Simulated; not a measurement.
CaO as a honeycomb monolayer, relaxed with r2SCAN. In-plane lattice: a = 3.760 Å, b = 3.760 Å, γ = 120.0°; thickness between the outer nuclei 0.00 Å. Ca is surrounded by 3 O at 2.17 Å; O is surrounded by 3 Ca at 2.17 Å.

The axes x, y and z are those of this cell:
```yaml
crystal:
  lattice:
    - [3.76040, 0.00000, 0.00000]
    - [-1.88020, 3.25661, 0.00000]
    - [0.00000, 0.00000, 24.60000]
  atoms:
    - { symbol: Ca, position: [0.33333, 0.66667, 0.33333] }
    - { symbol: O, position: [0.66667, 0.33333, 0.33333] }
```
Periodic in the plane only; c spans the vacuum.

Unstrained: PBE gives an indirect gap of 2.574 eV, from M to Γ; the least direct gap is 3.007 eV at Γ. r2SCAN gives an indirect gap of 3.101 eV, from M to Γ; the least direct gap is 3.541 eV at Γ. The HSE06 gap is indirect, 3.829 eV (M to Γ), below the direct gap of 4.158 eV at Γ. Meshes: PBE 12×12×1, r2SCAN 12×12×1, HSE06 6×6×1. Strains are changes of length per length. After each strain the atoms were relaxed again with r2SCAN within the symmetry that the strain leaves, so tilts or polar shifts that break it weren't tested; points keep the names that they have in the unstrained zone. (Calculated; spin-unpolarised; the phase may be known or hypothetical.)

(1) Estimate what uniaxial +2.0 % along y, other directions held does to the gap.

(2) Estimate what uniaxial -1.0 % along x, other directions held does to the gap.

(3) Estimate what in-plane biaxial +4.0 % does to the gap.

(4) Estimate what in-plane biaxial +3.0 % does to the gap.

Answers

(1) PBE: the gap goes from 2.574 to 2.575 eV (+0.001 eV). r2SCAN: the gap goes from 3.101 to 3.099 eV (-0.002 eV). HSE06: the gap goes from 3.829 to 3.822 eV (-0.007 eV). The r2SCAN energy rises by 4.4 meV an atom.

(2) PBE: the gap goes from 2.574 to 2.566 eV (-0.008 eV). r2SCAN: the gap goes from 3.101 to 3.094 eV (-0.007 eV). HSE06: the gap goes from 3.829 to 3.824 eV (-0.005 eV). The r2SCAN energy rises by 1.2 meV an atom.

(3) PBE: the gap goes from 2.574 to 2.574 eV (0.000 eV). r2SCAN: the gap goes from 3.101 to 3.090 eV (-0.011 eV). HSE06: the gap goes from 3.829 to 3.800 eV (-0.029 eV). The r2SCAN energy rises by 55.0 meV an atom.

(4) PBE: the gap goes from 2.574 to 2.581 eV (+0.007 eV). r2SCAN: the gap goes from 3.101 to 3.100 eV (-0.001 eV). HSE06: the gap goes from 3.829 to 3.815 eV (-0.014 eV). The r2SCAN energy rises by 31.9 meV an atom.

The meshes of the hybrids are coarse, so their gaps aren't converged to the digits shown.

For some runs the program warns that the potential is rough where the density is thin, which bears on empty states near the vacuum.

Wall time of the runs with 2 atoms in the input: PBE single point (5 runs), 1.9 to 4 s each; r2SCAN single point (5 runs), 3.9 to 8.7 s each; HSE06 single point (5 runs), 27 to 71 s each. They ran on 4 threads of Intel Xeon 6975P-C (Granite Rapids). Launch command: `dft run input.yaml --threads 4 --pin off --max-ram 5529MiB --backend cpu --events-out ev --progress --plain --runs-dir out`. This isn't a like-for-like benchmark. The hosts were shared, and the program was a development build.
